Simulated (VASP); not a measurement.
In MnAl (CsCl type) the Mn atom of the primitive cell, with all its periodic images, is moved by 0.06 Å along [111].

```
Mn Al
1.0
     2.94000    0.00000    0.00000
     0.00000    2.94000    0.00000
     0.00000    0.00000    2.94000
Mn Al
1 1
Direct
  0.01178 0.01178 0.01178
  0.50000 0.50000 0.50000
```

These are results of PBE, plane waves, standard recommended PAW potentials in VASP, not measurements.

Cutoff 1300 eV; orbitals from an earlier step on the same cell; potentials Mn_pv Al; PREC = Normal; k-mesh 4×4×4 Γ-centred; Fermi–Dirac smearing of 0.1 eV; no spin polarisation.

(1) What force results?

Results:

(1) The force on it along the displacement is -0.4524 eV/Å, a force constant of 7.54 eV/Å². The cell stands under a pressure of -5.3 GPa, which shifts the constant from its value at the relaxed volume.

```tsv
atom	Fx (eV/Å)	Fy (eV/Å)	Fz (eV/Å)
Mn1	-0.2612	-0.2612	-0.2612
Al2	0.2612	0.2612	0.2612
```

The k-mesh is coarse, so these values belong to this mesh and can lie far from the converged ones. This cubic structure is a model: it isn't the usual form of the substance at ambient conditions, and such phases are metastable or hypothetical. Spin polarisation is left out, and a magnetic state may lie lower.

Run time: the VASP run behind this (2 atoms in its input) took 12 s of wall time on one MPI rank (processor not recorded). Command: `vasp_std`. The host was shared with other jobs, which can slow a run.
